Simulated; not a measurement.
Theory: DFT PBE, scalar-relativistic, plane waves, PAW. All cells share a 420 eV cutoff and Γ-centred k meshes spaced at most about 0.3 Å⁻¹ (about 0.25 or finer for metals, 2π included). No spin polarisation.

These are static total energies at zero pressure.

Task: Order these relaxed structures of Cd3F by energy, lowest first, with the energy over the lowest of them.
1.

Space group R-3c:H (No. 167). a = 6.452 Å, b = 6.452 Å, c = 13.903 Å, α = 90.00°, β = 90.00°, γ = 120.00°
| atom | site | symmetry | x | y | z |
| --- | --- | --- | --- | --- | --- |
| Cd | 18e | .2 | 0.9438 | 0.3333 | 0.0833 |
| F | 6b | -3. | 0.3333 | 0.6667 | 0.1667 |

2.

Space group Fm-3m (No. 225). a = 6.920 Å, b = 6.920 Å, c = 6.920 Å, α = 90.00°, β = 90.00°, γ = 90.00°
| atom | site | symmetry | x | y | z |
| --- | --- | --- | --- | --- | --- |
| Cd | 4b | m-3m | 0.5000 | 0.0000 | 0.0000 |
| Cd | 8c | -43m | 0.2500 | 0.7500 | 0.7500 |
| F | 4a | m-3m | 0.0000 | 0.0000 | 0.0000 |

Result: 1 (0 meV/atom), 2 (118 meV/atom). Forms: cell 1 R-3c; cell 2 BiF3 (D0_3) type, Fm-3m. Counting Cd atoms around F (those within 1.25 times the shortest such distance or 1.15 times the sum of covalent radii, 1.27 where that leaves under three; a plus sign parts nearer from farther groups; the shortest distance is added where it exceeds 1.18 times the sum of covalent radii): cell 1 has F 6 from 2.6 Å; cell 2 has F 8+6 from 3.0 Å. Both come from invented guesses.

In Fm-3m an odd number of electrons in the primitive cell allows no gap without spin; a larger cell or a magnetic state could open one. Cells relaxed within their symmetry can be saddle points. Some types were kept out of the candidates beforehand, so the set may lack a known form.
